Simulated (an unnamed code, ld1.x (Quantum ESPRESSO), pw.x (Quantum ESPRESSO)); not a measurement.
B (Z = 5): does the TM potential hold in the solid?

```json
{
  "Element": "boron (B)",
  "Generator": "ld1.x (Quantum ESPRESSO) 7.5",
  "Type": "norm-conserving Troullier–Martins (Kleinman–Bylander form)",
  "Functional": "PBE",
  "Relativity": "scalar-relativistic",
  "Frozen core": "[He]",
  "Valence charge": "3",
  "Reference configuration": "2s2 2p1",
  "Partial waves": "2s (bound): rc 1.05 bohr; 3d channel at 0.5 Ry: rc 3.05 bohr; 2p (bound): rc 3.05 bohr",
  "Local potential": "the p channel",
  "Core correction": "none"
}
```

Crystal test: diamond B in pw.x 7.5, no spin, 11³ k-points, Fermi–Dirac smearing 0.01 Ry, cutoffs 135/540 Ry. The reference is all-electron LAPW (unnamed code) with the same functional, mesh and smearing; V0 and B0 come from Birch–Murnaghan fits to the pressures at five volumes. Errors are pseudo minus all-electron; Δ is the rms difference of the E(V) curves that follow from these fits, minima aligned, over ±6 % about the mean V0. Mesh and smearing are coarse, so the numbers serve the comparison and aren't converged zero-temperature values; the lattice is a test structure that the element need not adopt.

```csv
V (Å³/atom),P all-electron (GPa),P pseudo (GPa)
7.899,10.02,-1.60
8.107,4.78,-4.70
8.315,0.11,-7.43
8.523,-4.05,-9.84
8.731,-7.77,-11.97
```

All-electron: a0 = 4.053 Å (V0 = 8.32 Å³/atom), B0 = 175.9 GPa.

Pseudopotential: mean pressure error (GPa): -7.73. The pressure does not cross zero within the volumes sampled, so no fit is given. The largest radius (3.05 bohr) exceeds half the bond length (1.66 bohr), so the spheres overlap, which is one possible source of error among others. This is a poor potential for the solid.

At the middle volume, how do free energy and pressure move when the wave cutoff is lowered (ecutrho kept at four times it)?

```json
{"cutoff (Ry)": "61", "shift of F (meV/atom)": "+21.3", "shift of P (GPa)": "-1.14"}
{"cutoff (Ry)": "81", "shift of F (meV/atom)": "+7.8", "shift of P (GPa)": "+0.21"}
{"cutoff (Ry)": "108", "shift of F (meV/atom)": "+5.4", "shift of P (GPa)": "-0.06"}
```

The run at the middle volume (56 k-points, 7 iterations) took about 22 s on one core of a shared host (Neoverse-V2, 192 threads, 742 GiB, load 103).
